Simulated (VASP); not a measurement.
# BeTe (F-43m) in VASP: a series of runs

Aim: see how the results for BeTe move with the level of theory and the settings. Levels: PBE, HSE06. Tasks: single point.

Everything below comes from runs of VASP 6.6.1. Logs are shortened: lines on timing, memory, paths and dates and some standing lists are left out, and cuts for length are marked.

## (1) The crystal as given

Symmetry: F-43m, No. 216, cubic system. Conventional cell: a = 5.657 Å, b = 5.657 Å, c = 5.657 Å, α = 90.00°, β = 90.00°, γ = 90.00°. Be (site symmetry -43m) is surrounded by 4 Te at 2.45 Å. Te (site symmetry -43m) has 4 Be at 2.45 Å as nearest neighbours.

The cell was built by a generator and needn't be a form met in nature.

## (2) Single point, PBE

File INCAR:

```
ALGO = Fast
EDIFF = 1E-7
ENCUT = 520
GGA = PE
ISIF = 2
ISMEAR = -1
LASPH = True
LCHARG = False
LREAL = False
LWAVE = False
NBANDS = 11
NELM = 100
PREC = Accurate
SIGMA = 0.02
```

File KPOINTS:

```
k-points
0
Gamma
  8 8 8
```

File POSCAR:

```
BeTe
1.0
    0.0000000000      2.8286236274      2.8286236274
    2.8286236274      0.0000000000      2.8286236274
    2.8286236274      2.8286236274      0.0000000000
Be Te
1 1
Direct
    0.0000000000      0.0000000000      0.0000000000
    0.2500000000      0.2500000000      0.2500000000
```

Potentials or basis: VASP PAW PBE potentials, release 64 (Be, Te).

Launch:

```console
$ cat potpaw_PBE.64/Be/POTCAR potpaw_PBE.64/Te/POTCAR > POTCAR
$ mpirun -np 1 vasp_std > vasp.out
```

OUTCAR:

```text
EDIFF = 1E-7
   ENCUT = 520
   GGA = PE
   ISIF = 2
   ISMEAR = -1
   LASPH = True
   LREAL = False
   NELM = 100
   PREC = Accurate

 ion  position               nearest neighbor table
   1  0.000  0.000  0.000-   2 2.45   2 2.45   2 2.45   2 2.45
   2  0.250  0.250  0.250-   1 2.45   1 2.45   1 2.45   1 2.45

  LATTYP: Found a face centered cubic cell.
 ALAT       =     5.6572472548

  Lattice vectors:

 A1 = (   0.0000000000,   2.8286236274,   2.8286236274)
 A2 = (   2.8286236274,   0.0000000000,   2.8286236274)
 A3 = (   2.8286236274,   2.8286236274,   0.0000000000)

Analysis of symmetry for initial positions (statically):
=====================================================================
 Subroutine PRICEL returns:
 Original cell was already a primitive cell.

 Routine SETGRP: Setting up the symmetry group for a
 face centered cubic supercell.

 Subroutine GETGRP returns: Found 24 space group operations
 (whereof 24 operations were pure point group operations)
 out of a pool of 48 trial point group operations.

The static configuration has the point symmetry T_d .

Analysis of symmetry for dynamics (positions and initial velocities):
=====================================================================
 Subroutine PRICEL returns:
 Original cell was already a primitive cell.

 Routine SETGRP: Setting up the symmetry group for a
 face centered cubic supercell.

 Subroutine GETGRP returns: Found 24 space group operations
 (whereof 24 operations were pure point group operations)
 out of a pool of 48 trial point group operations.

The dynamic configuration has the point symmetry T_d .

 Subroutine INISYM returns: Found 24 space group operations
 (whereof 24 operations are pure point group operations),
 and found     1 'primitive' translations

----------------------------------------------------------------------------------------

                                     Primitive cell

  volume of cell :      45.2643

  direct lattice vectors                    reciprocal lattice vectors
     0.000000000  2.828623627  2.828623627    -0.176764415  0.176764415  0.176764415
     2.828623627  0.000000000  2.828623627     0.176764415 -0.176764415  0.176764415
     2.828623627  2.828623627  0.000000000     0.176764415  0.176764415 -0.176764415

  length of vectors
     4.000277897  4.000277897  4.000277897     0.306164947  0.306164947  0.306164947

  position of ions in fractional coordinates (direct lattice)
     0.000000000  0.000000000  0.000000000
     0.250000000  0.250000000  0.250000000
[... 87 lines left out ...]
   PSTRESS=    0.0 pullay stress
   NELECT =       8.0000    total number of electrons
   NUPDOWN=      -1.0000    fix difference up-down
   EMIN   =  10.00;   EMAX   =-10.00  energy-range for DOS
   EFERMI =   0.00;   METHOD = LEGACY
   ISMEAR =    -1;   SIGMA  =   0.02  broadening in eV -4-tet -1-fermi 0-gaus
   EFERMI_NEDOS =   21; number of points for ismear=-14 and -15
   IALGO  =     68    algorithm
   IMIX   =      4    mixing-type and parameters
     AMIX     =   0.40;   BMIX     =  1.00
     AMIX_MAG =   1.60;   BMIX_MAG =  1.00
  volume/ion in A,a.u.               =      22.63       152.73
  Fermi-wavevector in a.u.,A,eV,Ry     =   0.918727  1.736142 11.484116  0.844059
  Thomas-Fermi vector in A             =   2.043841
   LORBIT       =      0    0 simple, 1 ext, 2 COOP (PROOUT), +10 PAW based schemes
   GGA     = PE    functional components
   LHFCALC =     F    Hartree Fock is set to
   AEXX    =    0.0000 exact exchange contribution
   IVDW    =     0    specifies the selected vdW correction
   LEPSILON=     F    determine dielectric tensor
   LRPA    =     F    only Hartree local field effects (RPA)
 non-spin polarized calculation
 RMM-DIIS sequential band-by-band and
  energy-cutoff  :      520.00
  volume of cell :       45.26
 maximum number of plane-waves:      1243
 NGX is ok and might be reduce to    30
   NGX = 15   NGY = 15   NGZ = 15

 number of electron       8.0000000 magnetization

 Free energy of the ion-electron system (eV)
  ---------------------------------------------------
  ext. energy  EPLUGINS =         0.00000000
  ---------------------------------------------------
  free energy    TOTEN  =        -7.62422810 eV

  energy without entropy =       -7.62422810  energy(sigma->0) =       -7.62422810

 E-fermi :   5.3365     XC(G=0):  -9.0030

 val. band max:        4.9469353088   @ k =   0.0000   0.0000   0.0000
 cond. band min:       6.9531605064   @ k =   0.5000   0.5000   0.0000
 fundamental gap:      2.0062251977
 Fermi energy:         5.3364651044

 k-point     1 :       0.0000    0.0000    0.0000
  band No.  band energies     occupation
      1      -7.2624      2.00000
      2       4.9469      2.00000
      3       4.9469      2.00000
      4       4.9469      2.00000
      5       8.5677      0.00000
      6       8.5677      0.00000
      7       8.5677      0.00000
      8       8.6706      0.00000
      9      13.2435      0.00000
     10      15.1636      0.00000
     11      15.1636      0.00000
[... 309 lines left out ...]
 k-point    24 :      -0.3750    0.2500    0.1250
  band No.  band energies     occupation
      1      -5.7170      2.00000
      2      -0.0951      2.00000
      3       2.0991      2.00000
      4       3.0807      2.00000
      5       9.1323      0.00000
      6       9.3381      0.00000
      7      11.5717      0.00000
      8      12.6547      0.00000
      9      13.4281      0.00000
     10      16.4778      0.00000
     11      16.8379      0.00000

 [... further k-points ...]

------------------------ aborting loop because EDIFF is reached ----------------------------------------

  FORCE on cell =-STRESS in cart. coord.  units (eV):
  Direction    XX          YY          ZZ          XY          YZ          ZX
  --------------------------------------------------------------------------------------
  -------------------------------------------------------------------------------------
  Total        0.0961107      0.0961107      0.0961107      0.0000000      0.0000000      0.0000000
  in kB        3.4019431      3.4019431      3.4019431      0.0000000      0.0000000      0.0000000
  external PRESSURE =       3.4019431 kB  Pullay stress =       0.0000000 kB

 VOLUME and BASIS-vectors are now :
 -----------------------------------------------------------------------------
  energy-cutoff  :      520.00
  volume of cell :       45.26
      direct lattice vectors                 reciprocal lattice vectors
     0.000000000  2.828623627  2.828623627    -0.176764415  0.176764415  0.176764415
     2.828623627  0.000000000  2.828623627     0.176764415 -0.176764415  0.176764415
     2.828623627  2.828623627  0.000000000     0.176764415  0.176764415 -0.176764415

 POSITION                                       TOTAL-FORCE (eV/Angst)
 -----------------------------------------------------------------------------------
      0.00000      0.00000      0.00000         0.000000     -0.000000      0.000000
      1.41431      1.41431      1.41431        -0.000000      0.000000     -0.000000
 -----------------------------------------------------------------------------------
    total drift:                                0.000000      0.000000      0.000000

  FREE ENERGIE OF THE ION-ELECTRON SYSTEM (eV)
  ---------------------------------------------------
  free  energy   TOTEN  =        -7.6242280966 eV

  energy  without entropy=       -7.6242280966  energy(sigma->0) =       -7.62422810
```

It took 10 s on 1 thread of AMD EPYC 9R45 (Zen 5), shared host; peak memory 0.14 GiB.

Results:

- Free energy: -7.6242 eV
- Pressure: 0.3 GPa
- Band gap on the k mesh: 2.01 eV, indirect (least direct gap 3.62 eV)

Caveat: spin-orbit coupling is left out, which moves the levels of the heavy elements. A k mesh can miss the band edges.

## (3) Single point, HSE06 (shear_xy strain +2.0%)

File POSCAR:

```
BeTe
1.0
    0.0282862363      2.8286236274      2.8286236274
    2.8286236274      0.0282862363      2.8286236274
    2.8569098637      2.8569098637      0.0000000000
Be Te
1 1
Direct
    0.0010976158      0.0010976158     -0.0010976158
    0.2489023842      0.2489023842      0.2510976158
```

File INCAR.step1:

```
SYSTEM = BeTe
ALGO = Normal
EDIFF = 1E-5
ENCUT = 520
GGA = PE
ISIF = 2
ISMEAR = 0
LASPH = .TRUE.
LREAL = .FALSE.
LWAVE = .TRUE.
NBANDS = 11
NELM = 100
PREC = Accurate
SIGMA = 0.01
```

File INCAR.step2:

```
SYSTEM = BeTe
ALGO = Normal
EDIFF = 1E-7
ENCUT = 520
GGA = PE
HFSCREEN = 0.2079
ISIF = 2
ISMEAR = 0
ISTART = 1
LASPH = .TRUE.
LCHARG = .TRUE.
LELF = .TRUE.
LHFCALC = .TRUE.
LREAL = .FALSE.
LVHAR = .TRUE.
LWAVE = .FALSE.
NBANDS = 11
NELM = 100
PREC = Accurate
PRECFOCK = Normal
SIGMA = 0.01
```

File KPOINTS:

```
k-points
0
G
  6 6 6
  0 0 0
```

Potentials or basis: VASP PAW PBE potentials, release 64 (Be, Te).

Launch:

```console
$ cat potpaw_PBE.64/Be/POTCAR potpaw_PBE.64/Te/POTCAR > POTCAR
$ cp INCAR.step1 INCAR
$ mpirun -np 1 vasp_std > vasp.out
$ cp INCAR.step2 INCAR
$ mpirun -np 1 vasp_std > vasp.out
```

Run time: 48 min. Hardware: 1 thread of AMD EPYC 9R45 (Zen 5), shared host; peak memory 0.28 GiB.

It converged, with:

```
Free energy            : -8.7479 eV
Pressure               : -0.9 GPa
Band gap on the k mesh : 2.57 eV, indirect (least direct gap 4.25 eV)
```

Stress tensor (GPa, compression positive):
```
-0.91 -1.04  0.00
-1.04 -0.91  0.00
 0.00  0.00 -0.94
```

Levels at points of the mesh, in eV from the valence-band top:
| k point | band 1 | band 2 | band 3 | band 4 | band 5 | band 6 | band 7 | band 8 |
| --- | --- | --- | --- | --- | --- | --- | --- | --- |
| (0.00, 0.00, 0.00) | -13.43 | -0.15 | -0.08 | 0.00 | 4.25 | 4.30 | 4.51 | 4.57 |
| (0.50, 0.00, 0.00) | -11.91 | -6.09 | -1.35 | -1.31 | 3.63 | 5.32 | 5.40 | 8.71 |
| (0.50, 0.50, 0.00) | -11.41 | -5.66 | -3.02 | -2.78 | 2.57 | 3.35 | 10.85 | 10.96 |
| (0.00, 0.00, 0.50) | -11.99 | -6.10 | -1.25 | -1.20 | 3.79 | 5.40 | 5.49 | 8.82 |
| (0.50, 0.00, 0.50) | -11.41 | -5.66 | -2.90 | -2.90 | 2.59 | 3.32 | 10.88 | 10.89 |

Caveat: the PAW data sets were made with another functional, which shifts forces and pressure a little; spin-orbit coupling is left out, which moves the levels of the heavy elements.
